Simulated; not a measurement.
All numbers below come from an electronic-structure code, DFT PBE, scalar-relativistic, plane waves, PAW. All cells share a 420 eV cutoff and Γ-centred k meshes spaced about 0.3 Å⁻¹ or finer (0.25 for metals, 2π included). No spin polarisation in the final relaxations.

These are static total energies at zero pressure. All come from trial cells, and lower structures may exist.

Problem. Order these relaxed structures of HfZr4C3 by energy, lowest first, with the energy over the lowest of them.
1.

```cif
data_structure
_symmetry_space_group_name_H-M 'C2/m'
_symmetry_Int_Tables_number 12
_cell_length_a 10.5146
_cell_length_b 4.6587
_cell_length_c 7.3807
_cell_angle_alpha 90.000
_cell_angle_beta 134.345
_cell_angle_gamma 90.000
_cell_volume 258.56
loop_
_atom_site_label
_atom_site_type_symbol
_atom_site_symmetry_multiplicity
_atom_site_Wyckoff_symbol
_atom_site_fract_x
_atom_site_fract_y
_atom_site_fract_z
_atom_site_occupancy
Zr1 Zr 4 i 0.78187 0.00000 0.38324 1
Zr2 Zr 4 i 0.91022 0.50000 0.21710 1
Hf1 Hf 2 a 0.00000 0.00000 0.00000 1
C1 C 2 b 0.00000 0.50000 0.00000 1
C2 C 4 i 0.80063 0.50000 0.39898 1
```

2.

```cif
data_structure
_symmetry_space_group_name_H-M 'R-3m:H'
_symmetry_Int_Tables_number 166
_cell_length_a 3.3282
_cell_length_b 3.3282
_cell_length_c 39.9290
_cell_angle_alpha 90.000
_cell_angle_beta 90.000
_cell_angle_gamma 120.000
_cell_volume 383.04
loop_
_atom_site_label
_atom_site_type_symbol
_atom_site_symmetry_multiplicity
_atom_site_Wyckoff_symbol
_atom_site_fract_x
_atom_site_fract_y
_atom_site_fract_z
_atom_site_occupancy
Zr1 Zr 6 c 0.00000 0.00000 0.80030 1
Zr2 Zr 6 c 0.66667 0.33333 0.73401 1
Hf1 Hf 3 a 0.00000 0.00000 0.00000 1
C1 C 6 c 0.33333 0.66667 0.76395 1
C2 C 3 b 0.66667 0.33333 0.83333 1
```

3.

```cif
data_structure
_symmetry_space_group_name_H-M 'R-3m:H'
_symmetry_Int_Tables_number 166
_cell_length_a 3.3340
_cell_length_b 3.3340
_cell_length_c 40.2737
_cell_angle_alpha 90.000
_cell_angle_beta 90.000
_cell_angle_gamma 120.000
_cell_volume 387.69
loop_
_atom_site_label
_atom_site_type_symbol
_atom_site_symmetry_multiplicity
_atom_site_Wyckoff_symbol
_atom_site_fract_x
_atom_site_fract_y
_atom_site_fract_z
_atom_site_occupancy
Zr1 Zr 6 c 0.66667 0.33333 0.73023 1
Zr2 Zr 6 c 0.33333 0.66667 0.86437 1
Hf1 Hf 3 a 0.00000 0.00000 0.00000 1
C1 C 6 c 0.00000 0.00000 0.70061 1
C2 C 3 b 0.66667 0.33333 0.83333 1
```

Solution. 3 (0 meV/atom), 1 (45 meV/atom), 2 (71 meV/atom). Forms: 3 R-3m; 1 C2/m; 2 R-3m. Counting C atoms around Hf and Zr (those within 1.25 times the shortest such distance or 1.15 times the sum of covalent radii, 1.27 where that leaves under three; the shortest distance is added where it exceeds 1.18 times the sum of covalent radii; a slash parts the counts of unlike sites): cell 3 has Hf 6, Zr 3; cell 1 has Hf 4, Zr 3/4; cell 2 has Hf 2 from 3.9 Å, Zr 3/6.

Spin–orbit coupling, which can matter for Hf, is left out. Cells relaxed within their symmetry can be saddle points. Some structure types and database cells were kept out of the candidates from the start, so a known form may be missing.

Run times: 6 of the runs behind this (PBE cell relaxation; inputs of 8 atoms) needed 43 s to 6.1 min of wall time each (median 2.5 min), on one thread of Arm Neoverse V2. Launch command: `dft run input.yaml --threads 1 --pin off --max-ram 2560MiB --backend cpu --events-out ev --progress --plain --runs-dir out`. The hosts were shared, and the program was a development build.
